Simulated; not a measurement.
The calculation used an electronic-structure code, DFT PBE, scalar-relativistic, plane waves, PAW. Cutoff 420 eV, Γ-centred meshes of about 0.25 Å⁻¹ or finer for metals and 0.3 Å⁻¹ for insulators (2π included), Gaussian smearing. No spin polarisation.

Relaxed structures of Rb4CdS3, with energies over the first row. Coordination counts S atoms around Cd and Rb (those within 1.25 times the shortest such distance or 1.15 times the sum of covalent radii; a plus sign parts nearer from farther groups; a slash parts the counts of unlike sites).

```csv
#,form,sites,V (Å³/atom),coordination,ΔE (meV/atom)
1,P4/mmm,"Rb 4i; Cd 1c; S 2h, 1a",55.1,"Rb 2+2, Cd 2",0
2,I4/mmm,"Rb 4c, 4d; Cd 2b; S 4e, 2a",39.8,"Rb 4/2+4, Cd 2",83
3,Pmm2,"Rb 1a, 1b, 1d, 1c; Cd 1a; S 1b, 1d, 1c",35.8,"Rb 2+1/5/2+4/7, Cd 2",141
```

A further structure, relaxed alike:

```yaml
crystal:
  lattice:
    - [4.69222, 2.70906, 5.15175]
    - [-4.69222, 2.70906, 5.15175]
    - [0.00000, -5.41811, 5.15175]
  atoms:
    - { symbol: Rb, position: [0.34942, 0.88948, 0.34942] }
    - { symbol: Rb, position: [0.34942, 0.34942, 0.88948] }
    - { symbol: Rb, position: [0.88948, 0.34942, 0.34942] }
    - { symbol: Rb, position: [0.38579, 0.38579, 0.38579] }
    - { symbol: Cd, position: [0.97003, 0.97003, 0.97003] }
    - { symbol: S, position: [0.13491, 0.67112, 0.13491] }
    - { symbol: S, position: [0.13491, 0.13491, 0.67112] }
    - { symbol: S, position: [0.67112, 0.13491, 0.13491] }
```

Q: Where does it fall in the ranking, and at what energy?

A: It falls between rows 1 and 2, 62 meV/atom above row 1, with space group R3m (No. 160) and 49.1 Å³/atom. Counting S atoms around Cd and Rb, this cell has Rb 3, Cd 3 and row 1 has Rb 2+2, Cd 2. Around Rb on a site of symmetry m lie 3 S at 3.27–3.34 Å, 2 Rb at 3.67–3.85 Å, 1 Cd at 4.29 Å and 2 Rb at 4.32 Å; Rb on a site of symmetry 3m has 3 S at 3.11 Å and 6 Rb at 3.67–3.85 Å; around Cd lie 3 S at 2.52 Å and 3 Rb at 4.29 Å; around S lie 1 Cd at 2.52 Å and 4 Rb at 3.11–3.34 Å.

No dispersion correction is applied, so the spacing and binding between layers, chains or molecules are poorly described (P4/mmm), and this can change margins and order among such cells. With atoms moved at random, row 1 (by 114 meV/atom) fell into a lower structure. Row 2, row 3 and the further cell had no clear such test and can be saddle points.

Wall-clock times, where recorded: PBE cell relaxation (4 runs, 8 atoms), 2 to 16 min each on one thread; PBE phonon run, 17 min on 3 threads. They ran on Intel Xeon at 2.5 GHz (Skylake/Cascade Lake). Launch command of the longest: `dft run input.yaml --threads 3 --pin off --max-ram 7680MiB --backend cpu --events-out ev --progress --plain --runs-dir out`. Each time covers all that its run computed. The hosts were shared with other jobs. The program was a development build.
